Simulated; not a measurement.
input.yaml

```yaml
crystal:
  lattice:
    - [2.279565781, -3.8205813152, 0.0]
    - [2.279565781, 3.8205813152, 0.0]
    - [0.0, 0.0, 4.4848664405]
  atoms:
    - { symbol: Ga, position: [0.8442122853, 0.1557877147, 0.0839450138] }
    - { symbol: Ga, position: [0.6557877147, 0.3442122853, 0.5839450138] }
    - { symbol: Ga, position: [0.1557877147, 0.8442122853, 0.9160549862] }
    - { symbol: Ga, position: [0.3442122853, 0.6557877147, 0.4160549862] }
hamiltonian:
  xc: pbe
  pseudopotentials:
    kind: paw
    paw:
      Ga: "pseudopotentials/Ga.paw"
basis:
  ecutwfc: 420
  fft_grid_basis: typed
kpoints:
  mp_grid: { grid: [11, 11, 9], shift: [0, 0, 0] }
magnetization:
  spin_polarized: false
scf:
  occupations: { method: fermi_dirac, width: 0.1 }
output:
  stress: true
```

Output

```
Engine: dft, x86_64-unknown-linux-gnu
Pseudopotentials: kind: paw
Pseudopotential: Ga, paw, valence charge 13, recommended cutoff 420 eV (normal) 
Functional definition: PBE
  parameter kappa = 0.804
  parameter beta = 0.06672455060314922
  exchange = pbe_x(kappa = kappa, mu = beta*pi^2/3)
  correlation = pbe_c(beta = beta)
Crystal: 4 atoms, lattice volume = 78.120 Å³
Basis set: ecut = 420 eV, 1529 PW (Γ)
Bands: 30, of which v1, the nominal top of the filled ones, is band 26 counted from 1 (25 counted from 0)
Symmetry: 8 space group operations
Space group: Cmce (ITA 64), of the structure as read, at distance tolerance 4.3e-5 Å
k-points: 180 of 1089
Non-local potential: Ga, projectors of the file, l = 0: 2, l = 1: 2, l = 2: 3, l = 3: 1
PAW form: soft (Blöchl's): semilocal exchange-correlation on the pseudo side does not see the compensation charge
PAW one-centre angular grid: Ga, 590 points (default); XC on 64 Gauss nodes
Initial density: superposition of atomic densities (neutral atoms: chi_scale 0, normalization atom), corrected by the library's trained network
Initial wavefunctions: pseudopotential atomic-orbital guess
Functional: x = pbe(κ = 0.804, μ = 0.2195149727645171), c = pbe(β = 0.06672455060314922)
SCF iter   1: F=—  HF=-15132.078110 eV  |F-HF|=—  |Δ(HF+E_count)|=         —  Δρ=1.36e-3  dr2=1.53e-3  ethr=1.77e-3  ⟨swp⟩=5.5  Hψ=20132  notcnv=0
SCF iter   2: F=—  HF=-15132.075601 eV  |F-HF|=—  |Δ(HF+E_count)|=   2.51e-3  Δρ=9.44e-4  dr2=7.14e-4  ethr=2.95e-6  ⟨swp⟩=2.0  Hψ=10644  notcnv=0
SCF iter   3: F=—  HF=-15132.075485 eV  |F-HF|=—  |Δ(HF+E_count)|=   1.16e-4  Δρ=5.12e-4  dr2=2.83e-4  ethr=1.37e-6  ⟨swp⟩=2.0  Hψ=9024  notcnv=0
SCF iter   4: F=—  HF=-15132.075513 eV  |F-HF|=—  |Δ(HF+E_count)|=   2.81e-5  Δρ=2.50e-4  dr2=2.82e-5  ethr=5.45e-7  ⟨swp⟩=2.7  Hψ=10358  notcnv=0
SCF iter   5: F=—  HF=-15132.075486 eV  |F-HF|=—  |Δ(HF+E_count)|=   2.75e-5  Δρ=5.61e-5  dr2=2.76e-6  ethr=5.43e-8  ⟨swp⟩=2.0  Hψ=10079  notcnv=0
SCF iter   6: F=—  HF=-15132.075486 eV  |F-HF|=—  |Δ(HF+E_count)|=   9.10e-7  Δρ=1.54e-5  dr2=1.96e-7  ethr=5.31e-9  ⟨swp⟩=2.0  Hψ=6492  notcnv=0
SCF iter   7: F=-15132.075486 eV  HF=-15132.075486 eV  |F-HF|=2.57e-8  |Δ(HF+E_count)|=   2.28e-8  Δρ=7.19e-6  dr2=3.01e-8  ethr=1.92e-10  ⟨swp⟩=4.3  Hψ=20623  notcnv=0
SCF 1 converged in 7 iterations: F = -15132.075486 eV  dr2 = 3.01e-8
SCF converged after 7 iterations
Free energy (F): -15132.075486 eV
Harris-Foulkes:  -15132.075486 eV  (|F-HF|=2.57e-8)
Internal energy: -15132.045498 eV  (E = F + TS)
E sigma→0 (E₀):  -15132.060492 eV
Entropy (-TS):   -0.029988 eV (-7.497 meV/atom)
Fermi energy:    9.055579 eV
--- Per-component energies (eV) ---
  E_band       = -177.345309
  E_kinetic    = 461.573325
  E_local      = -7584.364147  (includes V_loc(G=0)·N_el)
  E_nonlocal   = 1690.518409
  E_hartree    = 3558.092390
  E_xc         = -277.705081
  E_vxc        = -233.264721  (∫ρ·V_xc dr)
  E_paw        = -7945.374457  (= ΣΔE_a)
  E_vpaw       = -1628.010012  (= ΣTr[D̂ρ^β])
  E_aug_tail   = -0.000454  (compensation charges beyond the density's cutoff)
  E_ewald      = -5034.785484
  E_smearing   = -0.029988  (= −TS)
  E_closure    = -0.000000  (closes the sum)
  Σ components = -15132.075486   (vs F -15132.075486, Δ=0.00e0)
--- Stress (GPa, compression-positive) ---
        1.797583       0.000000       0.000000
        0.000000       2.258211       0.000000
        0.000000       0.000000       2.415917
  P = ⅓ Tr σ = 2.1572 GPa (21.572 kbar)
```

The PBE equation of state behind this (4 atoms in its input) took 21 s (wall time) on one thread (processor not recorded). The program was a development build.
